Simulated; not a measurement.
Si2N2O under strain: ¹⁷O NMR of the central transition

Cell: a measured structure from the Crystallography Open Database (COD), relaxed with PBE at fixed cell and then changed (z compressed by 1 %, ions relaxed).

```xyz
10
Lattice="4.4345 -2.7465 0.0000 4.4345 2.7465 0.0000 0.0000 0.0000 4.8005" Properties=species:S:1:pos:R:3 pbc="T T T"
Si    1.5520    0.8455    1.3249
Si    7.3170   -0.8455    3.7251
Si    7.3170    0.8455    1.3249
Si    1.5520   -0.8455    3.7251
N     1.8840    0.6916    3.0043
N     6.9850   -0.6916    0.6040
N     6.9850    0.6916    3.0043
N     1.8840   -0.6916    0.6040
O     4.4345   -1.4950    1.0195
O     4.4345    1.4950    3.4198
```

Sites (sets of like atoms) are named by element and the number of their first atom in this list.

Method: Kohn–Sham DFT, PBE, plane waves and PAW, scalar-relativistic, 420 eV cutoff, Γ-centred 7×7×6 k-points, Fermi–Dirac smearing 0.02 eV.

¹⁷O has I = 5/2 and Q = -25.58 mb (Pyykkö 2018); at 9.4 T its Larmor frequency is ν₀ = 54.3 MHz. Only the quadrupole interaction is simulated: positions count from each site's isotropic chemical shift, and J coupling is left out, as are shift anisotropy and dipolar coupling, which fast spinning averages.

Question: Simulate the second-order pattern (fast magic-angle spinning, Gaussian broadening 0.3 kHz) of site O (2 Si at 1.63 Å, angle 144°).

Answer: The calculation gives C_Q = -5.40 MHz and η = 0.11, so ν_Q = 0.810 MHz and the centre of gravity lies at -59.6 ppm (-3.24 kHz).

offset (kHz), height and a bar:
```
   -8.445          0 
   -8.240          1 
   -8.035          4 #
   -7.830          6 ##
   -7.625          6 ##
   -7.420          6 ##
   -7.215          6 ##
   -7.010          7 ##
   -6.805          7 ##
   -6.600          7 ##
   -6.395          7 ##
   -6.190          7 ##
   -5.985          7 ##
   -5.780          8 ##
   -5.574          9 ###
   -5.369         21 ######
   -5.164         52 ###############
   -4.959         78 #######################
   -4.754         82 #########################
   -4.549         64 ###################
   -4.344         54 ################
   -4.139         50 ###############
   -3.934         47 ##############
   -3.729         46 ##############
   -3.524         45 #############
   -3.319         44 #############
   -3.114         45 #############
   -2.909         46 ##############
   -2.704         47 ##############
   -2.499         49 ###############
   -2.294         52 ###############
   -2.089         56 #################
   -1.884         63 ###################
   -1.679         78 #######################
   -1.474        100 ##############################
   -1.269         93 ############################
   -1.064         65 ####################
   -0.859         25 #######
   -0.654          2 #
   -0.449          0
```

At O V_zz runs parallel to the line that joins its two neighbours (within 1°).

At this changed cell the PBE pressure is 5 GPa.

Timing: the run behind this (10 atoms in its input) took 22 s of wall time on 4 threads of Intel Xeon Platinum 8488C (Sapphire Rapids), with a peak memory of 0.63 GiB. Launch command: `dft run input.yaml --threads 4 --pin off --max-ram 8192MiB --backend cpu --events-out ev --progress --plain --runs-dir out`. The host was shared, and the program was a development build.
